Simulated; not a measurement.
Ta₂H₃: a bulk modulus from differences

The structure comes from a generated guess, relaxed at this level; another structure or a mixture of phases may lie lower.

These are results of DFT PBE, scalar-relativistic, plane waves, PAW, not measurements. The final run on the 5-atom cell used 420 eV, a Γ-centred 12×12×8 mesh, 0.10 eV smearing and no spin polarisation.

```yaml
crystal:
  lattice:
    - [3.06348, 0.00000, 0.00000]
    - [-1.53174, 2.65305, 0.00000]
    - [0.00000, 0.00000, 5.36686]
  atoms:
    - { symbol: Ta, position: [0.66667, 0.33333, 0.76639] }
    - { symbol: Ta, position: [0.33333, 0.66667, 0.23361] }
    - { symbol: H, position: [0.66667, 0.33333, 0.39277] }
    - { symbol: H, position: [0.33333, 0.66667, 0.60723] }
    - { symbol: H, position: [0.00000, 0.00000, 0.00000] }
```

The cell was set to several volumes, with shape and atoms relaxed at each where symmetry leaves them free. Pressure is positive in compression, and energies count from the lowest row. No row has a gap on its mesh.

| row | V (Å³/atom) | P (GPa) | ΔE (meV/atom) |
| --- | --- | --- | --- |
| 1 | 7.677 | 33.84 | 99.3 |
| 2 | 7.939 | ? | ? |
| 3 | 8.200 | 14.36 | 22.2 |
| 4 | 8.462 | 6.63 | 5.3 |
| 5 | 8.724 | -0.01 | 0.0 |
| 6 | 8.986 | -5.67 | 4.8 |
| 7 | 9.247 | -10.50 | 18.1 |
| 8 | 9.596 | -15.71 | 46.9 |

Question: Find B = −V·ΔP/ΔV from rows 4 and 6 and from rows 1 and 3, and from the two its slope B′ and its value B0 at zero pressure.

Answer: Rows 4 and 6 give −(8.462 + 8.986)/2 × (-5.67 − (6.63))/(8.986 − 8.462) = 204.8 GPa at a mean pressure of 0.48 GPa. Rows 1 and 3 give −(7.677 + 8.200)/2 × (14.36 − (33.84))/(8.200 − 7.677) = 295.7 GPa at a mean pressure of 24.10 GPa. So B′ = (295.7 − 204.8)/(24.10 − (0.48)) = 3.85 and B0 = 204.8 − 3.85 × (0.48) = 203.0 GPa. A third-order Birch–Murnaghan fit to all the energies gives B0 = 203.1 GPa and B′ = 4.2.

Question: Estimate the pressure and energy of row 2.

Answer: From row 5, V0 = 8.724 × (1 + (-0.01)/203.0) = 8.724 Å³/atom. Murnaghan's form P = (B0/B′)·[(V0/V)^B′ − 1] gives (203.0/3.85) × [(8.724/7.939)^3.85 − 1] = 23.08 GPa; the computed pressure is 23.36 GPa, so the estimate is off by -0.28 GPa. The work of compression from row 3, with the mean of the two pressures, gives ΔE = 22.2 + (23.08 + 14.36)/2 × (8.200 − 7.939)/160.2 × 1000 = 52.7 meV/atom (1 eV/Å³ = 160.2 GPa); the computed value is 52.8 meV/atom.

These runs have no spin–orbit coupling, which can matter for Ta. The cell is a metal run without spin; a magnetic state may lie lower. All volumes keep the k mesh of the relaxed cell. A structure relaxed within its symmetry needn't be a true minimum.

Wall-clock times with 5 atoms in the input, where recorded: PBE cell relaxation, 26 s; PBE fixed-volume relaxation (7 runs), 24 to 40 s each. They ran on one thread of Intel Xeon at 2.8 GHz (Skylake/Cascade Lake). Launch command: `dft run input.yaml --threads 1 --pin off --max-ram 2560MiB --backend cpu --events-out ev --progress --plain --runs-dir out`. The times give a sense of scale, and aren't a controlled comparison. The hosts were shared, and the program was a development build.
